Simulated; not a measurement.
# GdMg3 (BiF3 type): other levels of theory at one geometry

The task here is to estimate one member of a computed series from the others.

Method: DFT at several levels, plane waves, PAW.

1 further run of the same task is left out (it didn't finish).

**The system as given**

The structure is trigonal, space group R-3m (No. 166). The conventional cell has a = 5.206 Å, b = 5.206 Å, c = 12.716 Å, α = 90.00°, β = 90.00°, γ = 120.00°. Gd (site symmetry -3m) has 8 Mg at 3.18 to 3.19 Å as nearest neighbours. Mg (site symmetry -3m) is surrounded by 8 Mg at 3.18 to 3.19 Å. Mg (site symmetry 3m) has 4 Gd at 3.18 to 3.19 Å and 4 Mg at 3.18 to 3.19 Å as nearest neighbours.

Structure file:

```cif
data_structure
_symmetry_space_group_name_H-M 'R-3m:H'
_symmetry_Int_Tables_number 166
_cell_length_a 5.2060
_cell_length_b 5.2060
_cell_length_c 12.7162
_cell_angle_alpha 90.000
_cell_angle_beta 90.000
_cell_angle_gamma 120.000
_cell_volume 298.46
loop_
_atom_site_label
_atom_site_type_symbol
_atom_site_symmetry_multiplicity
_atom_site_Wyckoff_symbol
_atom_site_fract_x
_atom_site_fract_y
_atom_site_fract_z
_atom_site_occupancy
Gd1 Gd 3 a 0.00000 0.00000 0.00000 1
Mg1 Mg 3 b 0.66667 0.33333 0.83333 1
Mg2 Mg 6 c 0.66667 0.33333 0.58319 1
```

An earlier run at PBE left this cell at 24.872 Å³/atom and 0.00 GPa (8×8×4 mesh), a metal on this mesh, moments in the atoms' spheres Gd 7.13, -7.13 μB. The large moments point both ways and cancel.

Levels to run: r²SCAN; PBEsol; LDA. Hardware: 2 threads of Arm Neoverse V2, shared host.

Set-up of the first run:

input.yaml

```yaml
crystal:
  lattice:
    - [0.0, 3.6811796698, 3.6811796698]
    - [3.6811796698, 0.0, 3.6811796698]
    - [7.3485818954, 7.3485818954, 0.0137774441]
  atoms:
    - { symbol: Gd, position: [0.0, 0.0, 0.0], spin: 7.0 }
    - { symbol: Mg, position: [0.4999999983, 0.4999999983, 0.2500000026] }
    - { symbol: Mg, position: [0.2498598749, 0.2498598749, 0.1252101877] }
    - { symbol: Mg, position: [0.7501401201, 0.7501401201, 0.3747898199] }
    - { symbol: Gd, position: [0.0, 0.0, 0.5], spin: -7.0 }
    - { symbol: Mg, position: [0.5000000017, 0.5000000017, 0.7499999974] }
    - { symbol: Mg, position: [0.2498598799, 0.2498598799, 0.6252101801] }
    - { symbol: Mg, position: [0.7501401251, 0.7501401251, 0.8747898123] }
basis:
  ecutwfc: 500
  ecutrho_ratio: 4
kpoints:
  mp_grid: { grid: [8, 8, 4] }
hamiltonian:
  xc: r2scan
scf:
  occupations: { method: gaussian, width: 0.05 }
output:
  forces: true
  stress: true
  eigenvalues: true
  populations: true
  hubbard: { sites: [{ species: Gd, l: f }] }
  write_density: true
  write_potential: true
  elf: true
  volumetric_format: npy
magnetization:
  spin_polarized: true
```

Launch:

```bash
$ dft run input.yaml --threads 2 --pin off --max-ram 2662MiB --backend cpu --events-out ev --progress --plain --runs-dir out
```

Among the steps run: r²SCAN; PBEsol; LDA.

One table of the session follows, with a row left open; its other results are not shown here.

| level | pressure (GPa) | largest spin moment (μB) |
| --- | --- | --- |
| PBE | 0.0 | 7.13 |
| LDA | ? | ? |
| PBEsol | -1.2 | 7.12 |
| r²SCAN | -0.4 | 7.44 |

Q: Estimate the row for LDA from the others.

**Answer.** pressure (GPa): -2.9; largest spin moment (μB): 7.06. In the column «pressure (GPa)» it is the lowest.

The pressure runs from -2.9 GPa (LDA) to 0.0 GPa (PBE); a negative pressure means that level wants a smaller cell, a positive one a larger cell. Total energies of different levels have different zeros and can't be compared.

Limits of these values: Warnings in the runs' records: stability check not made, anti translation declined.

Time and hardware: 4 timed runs behind this (inputs of 8 atoms) needed 28 s to 3.1 min of wall time each, on 2 threads of Arm Neoverse V2. For example: PBEsol single point, 28 s; LDA single point, 31 s; r2SCAN single point, 1.7 min. Each time covers all that its run computed. The machines were shared, so the times are rough. The program was a development build.
